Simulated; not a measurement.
Two states of NiF2

```xyz
6
Lattice="4.7519 0.0000 0.0000 0.0000 4.7519 0.0000 0.0000 0.0000 3.1237" Properties=species:S:1:pos:R:3 pbc="T T T"
Ni    0.0000    0.0000    0.0000
Ni    2.3760    2.3760    1.5618
F     1.4446    1.4446    0.0000
F     3.3074    3.3074    0.0000
F     3.8206    0.9314    1.5618
F     0.9314    3.8206    1.5618
```

The numbers come from plane-wave PAW DFT: LDA, with U_eff = 5.77 eV on Ni d (all-electron-ortho-atomic projectors), 420 eV, 5×5×8 Γ-centred k points, fermi-dirac occupations (width 0.1 eV). Nothing was relaxed.

State A: Ni1 up, Ni2 up (collinear spin). State B: Ni1 up, Ni2 down (collinear spin).

Task: Compare the two self-consistent states.

Result: State B is lower by 7.5 meV an atom at zero smearing.

```json
{"state": "A", "free energy (meV/atom)": "7.5", "largest moment in a small sphere (μB)": "1.75", "net moment (μB/cell)": "4.00", "gap on mesh (eV)": "3.79", "pressure (GPa)": "-11.4", "largest force (eV/Å)": "0.14"}
{"state": "B", "free energy (meV/atom)": "0.0", "largest moment in a small sphere (μB)": "1.73", "net moment (μB/cell)": "0.00", "gap on mesh (eV)": "4.22", "pressure (GPa)": "-11.7", "largest force (eV/Å)": "0.12"}
```

Origin: a known structure type with other elements, at an estimated volume, so it need not be a known compound. Caveats: atoms or cell far from equilibrium; gaps of Fe, Co and Ni magnets come out low on these datasets; an odd or shifted mesh can miss the band edges, so this level's true gap may be smaller.

Of two timed runs behind this (inputs of 6 atoms), the shorter took 46 s of wall time and the longer 54 s, on one thread (processor not recorded). Launch command: `dft run input.yaml --threads 1 --pin off --max-ram 2560MiB --backend cpu --events-out ev --progress --plain --runs-dir out`. The program was a development build.
